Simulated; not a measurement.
**How far is PAW off for YN?**

```yaml
crystal:
  lattice:
    - [0.00000, 2.63933, 2.63933]
    - [2.63933, 0.00000, 2.63933]
    - [2.63933, 2.63933, 0.00000]
  atoms:
    - { symbol: Y, position: [0.00000, 0.00000, 0.00000] }
    - { symbol: N, position: [0.25000, 0.25000, 0.25000] }
```

Atoms are numbered in the order listed.

The conventional cell has a = 5.279 Å, b = 5.279 Å, c = 5.279 Å, α = 90.00°, β = 90.00°, γ = 90.00°. Y (atom 1) has 4 N at 2.29 Å as nearest neighbours. N (atom 2) has 4 Y at 2.29 Å as nearest neighbours.

The structure comes from a relaxation in the same program, started in the zincblende type, and has space group F-43m. Whether it is a known phase or the ground state wasn't checked.

Methods: DFT, PBE, PAW with the program's default frozen-core files, scalar-relativistic; DFT, PBE, all-electron PAW with datasets made for the crystal, scalar-relativistic; DFT, PBE, all-electron LAPW, scalar-relativistic.

For PAW: a Γ-centred 12×12×12 k mesh, Fermi–Dirac smearing of 0.08 eV, cutoff 420 eV, no spin polarisation. The crystal-made all-electron datasets (AE datasets) take a cutoff of 280 eV at this cell. LAPW targets a basis error of 1 meV/atom. The runs share mesh, smearing and spin set-up. Plane-wave (PAW) pressures include the program's estimate of the Pulay term.

Stress and pressure are positive in compression.

Levels count from the top of the valence band.

```csv
quantity,PAW,AE datasets,LAPW
pressure (GPa),0.00,0.02,0.02
band gap (eV),2.058,2.061,2.061
highest filled level at U (eV),-0.334,-0.334,-0.334
lowest empty level at U (eV),2.303,2.303,2.302
highest filled level at Γ (eV),-1.534,-1.534,-1.534
lowest empty level at Γ (eV),2.058,2.061,2.061
```

PAW's pressure differs from the LAPW value by about 0.01 GPa or less.

Timing: 3 timed runs behind this (inputs of 2 atoms) took 16 to 30 s of wall time each, on one thread (processor not recorded). The program was a development build.
